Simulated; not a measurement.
All numbers below come from DFT PBE, scalar-relativistic, plane waves, PAW, and for the lanthanide a 4f-in-core norm-conserving potential. Cutoff 660 eV, Γ-centred meshes of about 0.25 Å⁻¹ or finer for metals and 0.3 Å⁻¹ for insulators (2π included), Gaussian smearing. No spin polarisation.

All energies are static (0 K, no zero-point motion).

Two forms of PrBe3Si were relaxed alike.

A.

```yaml
crystal:
  lattice:
    - [-1.97110, 1.97110, 4.72924]
    - [1.97110, -1.97110, 4.72924]
    - [1.97110, 1.97110, -4.72924]
  atoms:
    - { symbol: Pr, position: [0.02058, 0.02058, 0.00000] }
    - { symbol: Be, position: [0.39561, 0.39561, 0.00000] }
    - { symbol: Be, position: [0.27639, 0.77639, 0.50000] }
    - { symbol: Be, position: [0.77639, 0.27639, 0.50000] }
    - { symbol: Si, position: [0.64603, 0.64603, 0.00000] }
```

B.

```yaml
crystal:
  lattice:
    - [-1.91134, 1.91134, 4.97261]
    - [1.91134, -1.91134, 4.97261]
    - [1.91134, 1.91134, -4.97261]
  atoms:
    - { symbol: Pr, position: [0.00000, 0.00000, 0.00000] }
    - { symbol: Be, position: [0.62069, 0.62069, 0.00000] }
    - { symbol: Be, position: [0.37931, 0.37931, 0.00000] }
    - { symbol: Be, position: [0.75000, 0.25000, 0.50000] }
    - { symbol: Si, position: [0.25000, 0.75000, 0.50000] }
```

**Question.** Which placement of the atoms is lower in energy, and by how much?

**Answer.** A is lower, by 21 meV/atom. The two share one framework of sites and differ in which element sits where. A has space group I4mm (No. 107), 14.7 Å³/atom and no gap on its mesh; B has space group I-4m2 (No. 119), 14.5 Å³/atom and no gap. Counting Be or Pr atoms around Si (for each partner element, those within 1.25 times its shortest distance or 1.15 times the sum of covalent radii, where it is the nearest in units of that sum or under 1.3; a plus sign parts groups by distance over the sum of covalent radii), A has Si 4+6 and B has Si 8+4. In A, Pr is surrounded by 12 Be at 3.03–3.12 Å, 4 Si at 3.03 Å, 1 Si at 3.54 Å, 1 Be at 3.55 Å and 4 Pr at 3.94 Å; around Be on a site of symmetry 4mm lie 4 Be at 2.27 Å, 1 Si at 2.37 Å and 4 Pr at 3.03 Å; around Si lie 5 Be at 2.32–2.37 Å, 4 Pr at 3.03 Å and 1 Pr at 3.54 Å; 1 more site not described. In B, Pr is surrounded by 8 Be at 2.96 Å, 4 Be at 3.14 Å, 4 Si at 3.14 Å, 2 Be at 3.77 Å and 4 Pr at 3.82 Å; around Be on a site of symmetry 2mm lie 2 Si at 2.30 Å, 3 Be at 2.30–2.40 Å and 4 Pr at 2.96 Å; Si has 4 Be at 2.30 Å, 4 Be at 2.70 Å and 4 Pr at 3.14 Å; 1 more site not described. Both come from trial cells of a structure search.

For metals, differences of a few meV/atom aren't resolved. With atoms moved at random, A came back. B had no clear such test and can be a saddle point.

The lanthanide is trivalent by construction, without f bands, f moments or other valences.

Wall time of the runs, where recorded: PBE cell relaxation (2 runs, 5 atoms), 3 to 3.5 min each on one thread; PBE phonon run, 4.4 min on 3 threads. They ran on Arm Neoverse V1. Launch command of the longest: `dft run input.yaml --threads 3 --pin off --max-ram 8448MiB --backend cpu --events-out ev --progress --plain --runs-dir out`. Each time covers all that its run computed. The hosts were shared, and the program was a development build.
